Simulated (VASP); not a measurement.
# Ni (Im-3m) in VASP: notebook

Runs on Ni. Level: RPBE. Tasks: single point.

All numbers are computed with VASP 6.6.1; they aren't measurements. Logs are shortened: lines on timing, memory, paths and dates and some standing lists are left out, and cuts for length are marked.

### 1 The crystal as given

It takes space group Im-3m (No. 229, cubic). The conventional cell has a = 2.823 Å, b = 2.823 Å, c = 2.823 Å, α = 90.00°, β = 90.00°, γ = 90.00°. Ni (site symmetry m-3m) has 8 Ni at 2.44 Å as nearest neighbours.

This isn't the form of Ni at room conditions, which is fcc.

### 2 Single point, RPBE

INCAR

```
SYSTEM = Ni
PREC     = Accurate       ! precision mode
ENCUT    = 520            ! plane-wave cutoff, eV
EDIFF    = 1E-6           ! SCF threshold, eV
ISMEAR   = -1             ! smearing method
SIGMA    = 0.1            ! smearing width, eV
LREAL    = .FALSE.        ! projectors in reciprocal space
LASPH    = .TRUE.         ! aspherical terms in the spheres
NELM     = 80             ! most SCF steps
ALGO     = Fast           ! electronic algorithm
ISIF     = 2              ! what is computed and relaxed
LWAVE    = .FALSE.        ! write WAVECAR
LCHARG   = .TRUE.         ! write CHGCAR
GGA      = RP             ! functional
LELF     = .TRUE.         ! ELF
LVHAR    = .TRUE.       
NBANDS   = 11             ! bands
```

KPOINTS

```
Automatic mesh
0
G
  26 26 26
  0 0 0
```

POSCAR

```
Ni
1.0
   -1.4113966800      1.4113966800      1.4113966800
    1.4113966800     -1.4113966800      1.4113966800
    1.4113966800      1.4113966800     -1.4113966800
Ni
1
Direct
    0.0000000000      0.0000000000      0.0000000000
```

Potentials or basis: VASP PAW PBE potentials, release 64 (Ni).

The run is started by

```console
cat potpaw_PBE.64/Ni/POTCAR > POTCAR
mpirun -np 1 vasp_std > vasp.out
```

OUTCAR:

```text
SYSTEM = Ni
   PREC = Accurate
   ENCUT = 520
   EDIFF = 1E-6
   ISMEAR = -1
   LREAL = .FALSE.
   LASPH = .TRUE.
   NELM = 80
   ISIF = 2
   GGA = RP

 ion  position               nearest neighbor table
   1  0.000  0.000  0.000-

  LATTYP: Found a body centered cubic cell.
 ALAT       =     2.8227933600

  Lattice vectors:

 A1 = (  -1.4113966800,   1.4113966800,   1.4113966800)
 A2 = (   1.4113966800,  -1.4113966800,   1.4113966800)
 A3 = (   1.4113966800,   1.4113966800,  -1.4113966800)

Analysis of symmetry for initial positions (statically):
=====================================================================
 Subroutine PRICEL returns:
 Original cell was already a primitive cell.

 Routine SETGRP: Setting up the symmetry group for a
 body centered cubic supercell.

 Subroutine GETGRP returns: Found 48 space group operations
 (whereof 48 operations were pure point group operations)
 out of a pool of 48 trial point group operations.

The static configuration has the point symmetry O_h .

Analysis of symmetry for dynamics (positions and initial velocities):
=====================================================================
 Subroutine PRICEL returns:
 Original cell was already a primitive cell.

 Routine SETGRP: Setting up the symmetry group for a
 body centered cubic supercell.

 Subroutine GETGRP returns: Found 48 space group operations
 (whereof 48 operations were pure point group operations)
 out of a pool of 48 trial point group operations.

The dynamic configuration has the point symmetry O_h .

 Subroutine INISYM returns: Found 48 space group operations
 (whereof 48 operations are pure point group operations),
 and found     1 'primitive' translations

----------------------------------------------------------------------------------------

                                     Primitive cell

  volume of cell :      11.2462

  direct lattice vectors                    reciprocal lattice vectors
    -1.411396680  1.411396680  1.411396680     0.000000000  0.354259017  0.354259017
     1.411396680 -1.411396680  1.411396680     0.354259017  0.000000000  0.354259017
     1.411396680  1.411396680 -1.411396680     0.354259017  0.354259017  0.000000000

  length of vectors
     2.444610759  2.444610759  2.444610759     0.500997906  0.500997906  0.500997906

  position of ions in fractional coordinates (direct lattice)
     0.000000000  0.000000000  0.000000000

  ion indices of the primitive-cell ions
   primitive index   ion index
                 1           1

----------------------------------------------------------------------------------------

 KPOINTS: Automatic mesh

Automatic generation of k-mesh.
 Grid dimensions read from file:
 generate k-points for:   26   26   26

 Generating k-lattice:

  Cartesian coordinates                     Fractional coordinates (reciprocal lattice)
     0.000000000  0.013625347  0.013625347     0.038461538  0.000000000  0.000000000
     0.013625347  0.000000000  0.013625347     0.000000000  0.038461538  0.000000000
     0.013625347  0.013625347  0.000000000     0.000000000  0.000000000  0.038461538

  Length of vectors
     0.019269150  0.019269150  0.019269150

  Shift w.r.t. Gamma in fractional coordinates (k-lattice)
     0.000000000  0.000000000  0.000000000

 Subroutine IBZKPT returns following result:
 ===========================================

 Found    511 irreducible k-points:

 Following reciprocal coordinates:
            Coordinates               Weight
  0.000000  0.000000  0.000000      1.000000
  0.038462  0.000000  0.000000     12.000000
  0.076923  0.000000  0.000000     12.000000
  0.115385  0.000000  0.000000     12.000000
  0.153846  0.000000  0.000000     12.000000
  0.192308  0.000000  0.000000     12.000000
[... 16 lines left out ...]
  0.346154  0.038462  0.000000     48.000000
  0.384615  0.038462  0.000000     48.000000
 [... further k-points ...]
   k-points           NKPTS =    511   k-points in BZ     NKDIM =    511   number of bands    NBANDS=     11
   number of dos      NEDOS =    301   number of ions     NIONS =      1
   total plane-waves  NPLWV =   5832
   dimension x,y,z NGX =    18 NGY =   18 NGZ =   18
   dimension x,y,z NGXF=    36 NGYF=   36 NGZF=   36
   ions per type =               1
   NGX,Y,Z   is equivalent  to a cutoff of  12.24, 12.24, 12.24 a.u.
   NGXF,Y,Z  is equivalent  to a cutoff of  24.48, 24.48, 24.48 a.u.
 SYSTEM =  Ni
   PREC   = accura    normal or accurate (medium, high low for compatibility)
   ISTART =      0    job   : 0-new  1-cont  2-samecut
   ICHARG =      2    charge: 1-file 2-atom 10-const
   ISPIN  =      1    spin polarized calculation?
   LNONCOLLINEAR =      F non collinear calculations
   LSORBIT =      F    spin-orbit coupling
   LASPH  =      T    aspherical Exc in radial PAW
   ENCUT  =  520.0 eV  38.22 Ry    6.18 a.u.   4.55  4.55  4.55*2*pi/ulx,y,z
   NELM   =     80;   NELMIN=  2; NELMDL= -5     # of ELM steps
   EDIFF  = 0.1E-05   stopping-criterion for ELM
   LREAL  =      F    real-space projection
   EDIFFG = 0.1E-04   stopping-criterion for IOM
   NSW    =      0    number of steps for IOM
   IBRION =     -1    ionic relax: 0-MD 1-quasi-New 2-CG
   NFREE  =      0    steps in history (QN), initial steepest desc. (CG)
   ISIF   =      2    stress and relaxation
   ISYM   =      2    0-nonsym 1-usesym 2-fastsym
   POTIM  = 0.5000    time-step for ionic-motion
   TEBEG  =    0.0;   TEEND  =   0.0 temperature during run
   PSTRESS=    0.0 pullay stress
   NELECT =      10.0000    total number of electrons
   NUPDOWN=      -1.0000    fix difference up-down
   EMIN   =  10.00;   EMAX   =-10.00  energy-range for DOS
   EFERMI =   0.00;   METHOD = LEGACY
   ISMEAR =    -1;   SIGMA  =   0.10  broadening in eV -4-tet -1-fermi 0-gaus
   EFERMI_NEDOS =   21; number of points for ismear=-14 and -15
   IALGO  =     68    algorithm
   IMIX   =      4    mixing-type and parameters
     AMIX     =   0.40;   BMIX     =  1.00
     AMIX_MAG =   1.60;   BMIX_MAG =  1.00
  volume/ion in A,a.u.               =      11.25        75.89
  Fermi-wavevector in a.u.,A,eV,Ry     =   1.574245  2.974892 33.718615  2.478248
  Thomas-Fermi vector in A             =   2.675408
   LORBIT       =      0    0 simple, 1 ext, 2 COOP (PROOUT), +10 PAW based schemes
   GGA     = RP    functional components
   LHFCALC =     F    Hartree Fock is set to
   AEXX    =    0.0000 exact exchange contribution
   IVDW    =     0    specifies the selected vdW correction
   LEPSILON=     F    determine dielectric tensor
   LRPA    =     F    only Hartree local field effects (RPA)
 non-spin polarized calculation
 RMM-DIIS sequential band-by-band and
  energy-cutoff  :      520.00
  volume of cell :       11.25
 maximum number of plane-waves:       321
   NGX =  9   NGY =  9   NGZ =  9

 number of electron      10.0000000 magnetization

 number of electron       9.9999985 magnetization

 Free energy of the ion-electron system (eV)
  ---------------------------------------------------
  ext. energy  EPLUGINS =         0.00000000
  ---------------------------------------------------
  free energy    TOTEN  =        -4.87526142 eV

  energy without entropy =       -4.80325097  energy(sigma->0) =       -4.83925619

 E-fermi :   8.8755     XC(G=0): -12.9318

 val. band max:        8.8663957511   @ k =  -0.3846   0.4231   0.2308
 cond. band min:       8.8763021539   @ k =  -0.2692   0.3462   0.0769
 fundamental gap:      0.0099064027
 Fermi energy:         8.8754792516

 k-point     1 :       0.0000    0.0000    0.0000
  band No.  band energies     occupation
      1       0.2774      2.00000
      2       7.0699      2.00000
      3       7.0699      2.00000
      4       7.0699      2.00000
      5       8.3227      1.99208
      6       8.3227      1.99208
      7      34.9502      0.00000
      8      34.9502      0.00000
      9      34.9502      0.00000
     10      39.6532      0.00000
     11      39.6534      0.00000

 k-point     2 :       0.0385    0.0000    0.0000
  band No.  band energies     occupation
      1       0.3374      2.00000
      2       7.0562      2.00000
      3       7.0690      2.00000
      4       7.0968      2.00000
      5       8.3085      1.99313
      6       8.3237      1.99200
      7      34.4053      0.00000
      8      34.8382      0.00000
      9      34.8599      0.00000
     10      38.9463      0.00000
     11      39.2845      0.00000

 k-point     3 :       0.0769    0.0000    0.0000
  band No.  band energies     occupation
      1       0.5161      2.00000
      2       7.0158      2.00000
      3       7.0645      2.00000
      4       7.1766      2.00000
      5       8.2699      1.99532
      6       8.3270      1.99174
      7      33.0379      0.00000
      8      34.4480      0.00000
      9      34.6201      0.00000
     10      38.0799      0.00000
     11      38.3147      0.00000

 k-point     4 :       0.1154    0.0000    0.0000
  band No.  band energies     occupation
      1       0.8100      2.00000
      2       6.9516      2.00000
      3       7.0519      2.00000
      4       7.3063      2.00000
      5       8.2175      1.99723
      6       8.3328      1.99124
      7      31.2554      0.00000
      8      33.7494      0.00000
      9      34.2962      0.00000
     10      36.6536      0.00000
     11      37.5302      0.00000
[... 239 lines left out ...]
 k-point    22 :       0.3077    0.0385    0.0000
  band No.  band energies     occupation
      1       3.8371      2.00000
      2       6.4066      2.00000
      3       7.0822      2.00000
      4       8.1817      1.99806
      5       8.4323      1.97650
      6       8.6345      1.83515
      7      20.6421      0.00000
      8      28.6886      0.00000
      9      30.1606      0.00000
     10      33.1618      0.00000
     11      36.2099      0.00000

 k-point    23 :       0.3462    0.0385    0.0000
  band No.  band energies     occupation
      1       4.2792      2.00000
      2       6.3210      2.00000
      3       7.4040      2.00000
      4       8.2303      1.99685
      5       8.4628      1.96825
      6       8.8925      0.91495
      7      18.9510      0.00000
      8      28.1636      0.00000
      9      29.4728      0.00000
     10      32.9681      0.00000
     11      36.1232      0.00000

 k-point    24 :       0.3846    0.0385    0.0000
  band No.  band energies     occupation
      1       4.5478      2.00000
      2       6.2529      2.00000
      3       7.8578      1.99992
      4       8.2812      1.99476
      5       8.5243      1.94206
      6       9.1427      0.12926
      7      17.4391      0.00000
      8      27.7581      0.00000
      9      28.9359      0.00000
     10      32.8255      0.00000
     11      36.0804      0.00000

 [... further k-points ...]

------------------------ aborting loop because EDIFF is reached ----------------------------------------

  FORCE on cell =-STRESS in cart. coord.  units (eV):
  Direction    XX          YY          ZZ          XY          YZ          ZX
  --------------------------------------------------------------------------------------
  -------------------------------------------------------------------------------------
  Total       -0.0229122     -0.0229122     -0.0229122      0.0000000      0.0000000     -0.0000000
  in kB       -3.2641448     -3.2641448     -3.2641448      0.0000000      0.0000000     -0.0000000
  external PRESSURE =      -3.2641448 kB  Pullay stress =       0.0000000 kB

 VOLUME and BASIS-vectors are now :
 -----------------------------------------------------------------------------
  energy-cutoff  :      520.00
  volume of cell :       11.25
      direct lattice vectors                 reciprocal lattice vectors
    -1.411396680  1.411396680  1.411396680     0.000000000  0.354259017  0.354259017
     1.411396680 -1.411396680  1.411396680     0.354259017  0.000000000  0.354259017
     1.411396680  1.411396680 -1.411396680     0.354259017  0.354259017  0.000000000

 POSITION                                       TOTAL-FORCE (eV/Angst)
 -----------------------------------------------------------------------------------
      0.00000      0.00000      0.00000         0.000000      0.000000      0.000000
 -----------------------------------------------------------------------------------
    total drift:                               -0.000000     -0.000000      0.000000

  FREE ENERGIE OF THE ION-ELECTRON SYSTEM (eV)
  ---------------------------------------------------
  free  energy   TOTEN  =        -4.8752614165 eV

  energy  without entropy=       -4.8032509659  energy(sigma->0) =       -4.83925619
```

It took 35 s on 1 thread of AMD EPYC 9R45 (Zen 5), shared host; peak memory 0.14 GiB.

Results:

| Quantity | Value |
| --- | --- |
| Free energy | -4.8753 eV |
| Pressure | -0.3 GPa |
| Band gap on the k mesh | none (metal or under the smearing width) |

Caveat: the PAW data sets were made with another functional, which shifts forces and pressure a little; the run has no spin polarisation. Spin polarisation is off, so any magnetic state and its effect on volume and gap are missing.

### 3 Single point, RPBE

This run uses another cell than the first one, of 12.60 Å³/atom, 1.120 times its volume.

INCAR

```
  PREC = Accurate
  ENCUT = 520
  EDIFF = 1E-6
  ISMEAR = -1
  SIGMA = 0.1
  LREAL = F
  LASPH = T
  NELM = 80
  ALGO = Fast
  ISIF = 2
  LWAVE = F
  LCHARG = T
  GGA = RP
  LELF = T
  LVHAR = T
  NBANDS = 11
```

KPOINTS

```
regular mesh
0
Gamma
  18 18 18
```

POSCAR

```
Ni
1.0
   -1.4657337873      1.4657337873      1.4657337873
    1.4657337873     -1.4657337873      1.4657337873
    1.4657337873      1.4657337873     -1.4657337873
Ni
1
Direct
    0.0000000000      0.0000000000      0.0000000000
```

Potentials or basis: VASP PAW PBE potentials, release 64 (Ni).

The run is started by

```console
cat potpaw_PBE.64/Ni/POTCAR > POTCAR
mpirun -np 1 vasp_std > vasp.out
```

It took 17 s on 1 thread of AMD EPYC 9R45 (Zen 5), shared host; peak memory 0.11 GiB.

The run converged. Its results:

* Free energy: -4.8060 eV
* Pressure: -15.2 GPa
* Band gap on the k mesh: none (metal or under the smearing width)

Levels at points of the mesh, in eV from the Fermi level:
| k point | band 3 | band 4 | band 5 | band 6 | band 7 | band 8 |
| --- | --- | --- | --- | --- | --- | --- |
| (0.00, 0.00, 0.00) | -1.54 | -1.54 | -0.48 | -0.48 | 24.89 | 24.89 |
| (0.50, 0.00, 0.00) | -0.52 | -0.36 | 0.29 | 0.52 | 5.71 | 17.82 |
| (0.50, 0.50, 0.50) | 0.11 | 0.11 | 0.11 | 9.04 | 9.04 | 9.04 |

Caveat: so large a pressure means that the cell lies far from this level's equilibrium, or that cutoff or potentials fall short; the potentials were made for another functional, which shifts forces and pressure; the run has no spin polarisation. Spin polarisation is off, so any magnetic state and its effect on volume and gap are missing.

### 4 Single point, RPBE

This run uses another cell than the first one, of 10.35 Å³/atom, 0.920 times its volume.

INCAR

```
SYSTEM = Ni
  PREC = Accurate
  ENCUT = 520
  EDIFF = 1E-6
  ISMEAR = -1
  SIGMA = 0.1
  LREAL = .False.
  LASPH = .True.
  NELM = 80
  ALGO = Normal
  ISIF = 2
  LWAVE = .False.
  LCHARG = .False.
  GGA = RP
  NBANDS = 11
```

KPOINTS

```
Automatic mesh
0
Gamma
  18 18 18
  0 0 0
```

POSCAR

```
Ni
1.0
   -1.3727086404      1.3727086404      1.3727086404
    1.3727086404     -1.3727086404      1.3727086404
    1.3727086404      1.3727086404     -1.3727086404
Ni
1
Direct
    0.0000000000      0.0000000000      0.0000000000
```

The run is started by

```console
cat potpaw_PBE.64/Ni/POTCAR > POTCAR
mpirun -np 1 vasp_std > vasp.out
```

Run time: 11 s. Hardware: 1 thread of AMD EPYC 9R45 (Zen 5), shared host; peak memory 0.1 GiB.

Results (log left out):

```yaml
Free_energy: -4.8287 eV
Pressure: 18.0 GPa
Band_gap_on_the_k_mesh: none (metal or under the smearing width)
```

Levels at points of the mesh, in eV from the Fermi level:
| k point | band 1 | band 2 | band 3 | band 4 | band 5 | band 6 | band 7 | band 8 | band 9 | band 10 |
| --- | --- | --- | --- | --- | --- | --- | --- | --- | --- | --- |
| (0.00, 0.00, 0.00) | -9.18 | -2.03 | -2.03 | -2.03 | -0.62 | -0.62 | 26.95 | 26.95 | 26.95 | 32.22 |
| (0.50, 0.00, 0.00) | -4.65 | -3.05 | -0.67 | -0.45 | 0.25 | 0.42 | 7.12 | 19.58 | 20.98 | 24.65 |
| (0.50, 0.50, 0.50) | -4.26 | -4.26 | 0.17 | 0.17 | 0.17 | 10.20 | 10.20 | 10.20 | 16.23 | 16.23 |

Caveat: so large a pressure means that the cell lies far from this level's equilibrium, or that cutoff or potentials fall short; the potentials were made for another functional, which shifts forces and pressure; the run has no spin polarisation. Spin polarisation is off, so any magnetic state and its effect on volume and gap are missing.

### 5 The runs side by side

```csv
cell,k mesh,gap on the mesh (eV),pressure (GPa)
"Im-3m, 11.25 Å³/atom",26 × 26 × 26,none,-0.3
"Im-3m, 12.6 Å³/atom",18 × 18 × 18,none,-15.2
"Im-3m, 10.35 Å³/atom",18 × 18 × 18,none,18.0
```

Alike in all rows: task single point; level RPBE; potentials or basis VASP PAW PBE potentials, release 64 (Ni); no spin polarisation; cutoff (eV) 520; smearing fermi-dirac 0.1 eV.

Every run on the cell as given and a fine mesh finds a metal.

Caveats: the run has no spin polarisation; so large a pressure means that the cell lies far from this level's equilibrium, or that cutoff or potentials fall short (some runs); the potentials were made for another functional, which shifts forces and pressure (some runs); the PAW data sets were made with another functional, which shifts forces and pressure a little (some runs).

Total energies depend on the potentials used, so only differences within one code and one set of settings carry meaning.
